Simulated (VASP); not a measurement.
## SnF3: density of states with PBE

The system is SnF3.

```
Sn F
1.0
     3.68481    2.12743    2.46005
    -3.68481    2.12743    2.46005
     0.00000   -4.25485    2.46005
Sn F
2 6
Direct
  0.50000 0.50000 0.50000
  0.00000 0.00000 0.00000
  0.20806 0.57629 0.20806
  0.57629 0.20806 0.20806
  0.20806 0.20806 0.57629
  0.79194 0.79194 0.42371
  0.42371 0.79194 0.79194
  0.79194 0.42371 0.79194
```

The cell was built by a generator and needn't be a form met in nature.

```json
{"Program": "VASP 6.6.1", "Task": "density of states", "Functional": "PBE", "Potentials or basis": "VASP PAW PBE potentials, release 64 (Sn_d, F)", "Cutoff": "520 eV", "k mesh": "6 × 6 × 6", "Occupations": "gaussian, width 0.03 eV", "Spin": "no spin polarisation", "k mesh for the DOS": "9 × 9 × 9", "Occupations for the DOS": "tetrahedron", "Further INCAR settings": "ALGO = Fast; EDIFF = 1e-06; NBANDS = 45"}
```

| Property | Result |
| --- | --- |
| Valence electrons inside the program's atomic spheres | Sn 12.22, 11.70; F 6.08 |

Levels at points of the mesh, in eV from the valence-band top:
| k point | band 33 | band 34 | band 35 | band 36 | band 37 | band 38 |
| --- | --- | --- | --- | --- | --- | --- |
| (0.00, 0.00, 0.00) | -1.06 | -1.06 | -0.45 | 5.01 | 5.12 | 6.64 |

States per cell in windows of 1 eV (zero at the valence-band top; states under -8 eV left out):
```csv
from (eV),total,F5_p,F6_p,F3_p,F4_p,F7_p,F8_p
-8.0,0.00,0.00,0.00,0.00,0.00,0.00,0.00
-7.0,1.85,0.13,0.13,0.13,0.13,0.13,0.13
-6.0,0.88,0.05,0.05,0.05,0.05,0.05,0.05
-5.0,1.94,0.14,0.14,0.14,0.14,0.14,0.14
-4.0,5.36,0.55,0.55,0.55,0.55,0.55,0.55
-3.0,8.82,1.01,1.01,1.01,1.01,1.01,1.01
-2.0,14.26,1.85,1.85,1.85,1.85,1.85,1.85
-1.0,5.82,0.70,0.70,0.70,0.70,0.70,0.70
0.0,0.01,0.00,0.00,0.00,0.00,0.00,0.00
1.0,0.00,0.00,0.00,0.00,0.00,0.00,0.00
2.0,0.00,0.00,0.00,0.00,0.00,0.00,0.00
3.0,0.00,0.00,0.00,0.00,0.00,0.00,0.00
4.0,1.82,0.07,0.07,0.07,0.07,0.07,0.07
5.0,2.48,0.07,0.07,0.07,0.07,0.07,0.07
6.0,3.55,0.11,0.11,0.11,0.11,0.11,0.11
7.0,0.15,0.01,0.01,0.01,0.01,0.01,0.01
```

Run time: 79 s on 4 MPI ranks on Intel(R) Xeon(R) 6975P-C (Granite Rapids), on a shared host, peak memory 0.45 GiB a rank.
